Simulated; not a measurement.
# LuHg in the CsCl-type structure

Level of theory: DFT, PBE, scalar-relativistic, no spin polarisation; plane waves to 420 eV with PAW datasets, 10×10×10 k-mesh, Gaussian smearing of 0.05 eV. The datasets are the program's generated set soft_2.

```
Lu Hg
1.0
     3.65480    0.00000    0.00000
     0.00000    3.65480    0.00000
     0.00000    0.00000    3.65480
Lu Hg
1 1
Direct
  0.00000 0.00000 0.00000
  0.50000 0.50000 0.50000
```

The start was a prototype's sites filled with these elements; the Crystallography Open Database holds the compound in this structure.

The cell has space group Pm-3m (read at 0.01 Å). In it the stress is 0.00, 0.00, 0.00, 0.00, 0.00, 0.00 GPa and the largest force component 0.000 eV/Å. Each change below starts from this cell, without further relaxation. Stress is in GPa, positive in compression, in the order xx, yy, zz, yz, xz, xy; energies are counted from the cell above and are free energies with the smearing's entropy, which match forces and stress in a metal.

Task: One atom was moved along a Cartesian axis, and these forces appeared. Which atom, and about how far?
| atom | Fx (eV/Å) | Fy | Fz |
| --- | --- | --- | --- |
| Lu1 | 0.000 | 0.000 | -0.169 |
| Hg2 | 0.000 | 0.000 | 0.169 |

Result: Atom 1 (Lu) is moved by 0.08 Å along z; the energy changes by 6.8 meV per cell. Moving the other atom the opposite way is the same thing.

Task: One atom was moved along a Cartesian axis, and these forces appeared. Which atom, and about how far?
| atom | Fx (eV/Å) | Fy | Fz |
| --- | --- | --- | --- |
| Lu1 | -0.106 | 0.000 | 0.000 |
| Hg2 | 0.106 | 0.000 | 0.000 |

Result: Atom 1 (Lu) is moved by 0.05 Å along x; the energy changes by 2.6 meV per cell. Moving the other atom the opposite way is the same thing.

Task: What stress follows from an engineering strain of 1 % in xz, atoms carried along?

Result: 0.01, 0.00, 0.01, 0.00, -0.41, 0.00 GPa; the energy changes by 0.6 meV per cell.
The change of the stress over the strain gives a clamped-atom stiffness of about 41 GPa for this component.

Task: What stress follows from an engineering strain of 3 % in xz, atoms carried along?

Result: 0.13, -0.06, 0.13, 0.00, -1.21, 0.00 GPa; the energy changes by 5.5 meV per cell.
The change of the stress over the strain gives a clamped-atom stiffness of about 40 GPa for this component.
In a harmonic crystal the energy would rise by V(½Cε² − σ₀ε), with σ₀ the stress of the unstrained cell, = 5.5 meV, which matches.

Task: All atoms and the cell are disturbed at random:
```xyz
2
Lattice="3.6891 0.0439 0.0161 0.0439 3.6404 0.0554 0.0161 0.0554 3.6483" Properties=species:S:1:pos:R:3 pbc="T T T"
Lu    0.0147    0.0064    0.0215
Hg    1.8598    1.8634    1.8384
```
Give the energy change, the stress and the forces.

Result: 13.1 meV per cell; stress -0.48, 0.19, 0.01, -1.28, -0.19, -0.90 GPa.
```
atom  Fx (eV/Å)      Fy      Fz
 Lu1     -0.056  -0.002  -0.083
 Hg2      0.056   0.002   0.083
```

Task: All atoms and the cell are disturbed at random:
```
CELL_PARAMETERS angstrom
3.61481 0.02239 -0.03365
0.02239 3.63869 -0.02684
-0.03365 -0.02684 3.63780
ATOMIC_POSITIONS crystal
Lu 0.00684 0.00778 0.00231
Hg 0.49316 0.49222 0.49769
```
Give the energy change, the stress and the forces.

Result: 16.3 meV per cell; stress 1.85, 1.54, 1.61, 0.64, 0.85, -0.40 GPa.
| atom | Fx (eV/Å) | Fy | Fz |
| --- | --- | --- | --- |
| Lu1 | -0.115 | -0.132 | -0.062 |
| Hg2 | 0.115 | 0.132 | 0.062 |

Spin–orbit coupling, which matters for such heavy elements, is left out. The relaxed cell is 4 % larger in volume than the cell of this structure in the Crystallography Open Database (23.46 Å³/atom, 1984).

Timing: 7 timed runs behind this (PBE single point; inputs of 2 atoms) took 8.1 to 42 s of wall time each (median 15 s), on 2 threads of Arm Neoverse V1. Launch command: `dft run input.yaml --threads 2 --pin off --max-ram 2662MiB --backend cpu --events-out ev --progress --plain --runs-dir out`. The hosts were shared, so the times are rough. The program was a development build.
